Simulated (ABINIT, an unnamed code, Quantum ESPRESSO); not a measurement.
PtS: programs and potentials compared

```xyz
2
Lattice="0.0000 2.6676 2.6676 2.6676 0.0000 2.6676 2.6676 2.6676 0.0000" Properties=species:S:1:pos:R:3 pbc="T T T"
Pt    2.6456    2.6796    2.6579
S     0.0193    0.0130    0.0307
```

The cell comes from a database or a generator and needn't be the stable form of this composition.

Atoms were shifted at random by some hundredths of an Å from the given cell, which wasn't relaxed again for these runs.

Alike in all runs: task single point; functional PBE; k mesh 9 × 9 × 9; occupations fermi-dirac, width 0.05 eV; no spin polarisation; no spin-orbit coupling. Pressure is positive in compression and, in plane waves, holds the error of the finite cutoff, which the unnamed code's Pulay term estimates and takes out.

```csv
program and potentials,plane-wave cutoff (eV),notes,pressure (GPa),largest force (eV/Å),energy over the undisturbed cell (meV/atom)
"unnamed code, unnamed-code PAW (earlier soft set)",420,12 valence electrons an atom on average; Pulay term of +0.04 GPa included,-16.01,0.089,1.35
"Quantum ESPRESSO, SSSP 1.3 efficiency PBE",748,11 valence electrons an atom on average,-16.25,0.088,1.35
"ABINIT, JTH PAW PBE v2.0",544,8 valence electrons an atom on average,-16.08,0.092,1.44
```

Force on atom 1 (Pt), eV/Å:

```csv
program and potentials,x,y,z
"unnamed code, unnamed-code PAW (earlier soft set)",0.064,0.001,0.062
"Quantum ESPRESSO, SSSP 1.3 efficiency PBE",0.063,0.001,0.062
"ABINIT, JTH PAW PBE v2.0",0.066,0.003,0.064
```

The pressure spans -16.25 (Quantum ESPRESSO, SSSP 1.3 efficiency PBE) to -16.01 GPa (unnamed code, unnamed-code PAW (earlier soft set)). The cell lies far from this level's equilibrium.

The functional is the same throughout but for its coding, so the spread measures potentials, basis and numerics; runs on potential files found faulty are left out.

Wall times with 2 atoms in the input: PBE single point in the unnamed code, 19 s on one thread of Intel Xeon at 2.3 GHz. The hosts were shared, so the times are rough. The unnamed code was a development build. Quantum ESPRESSO was version 7.5.
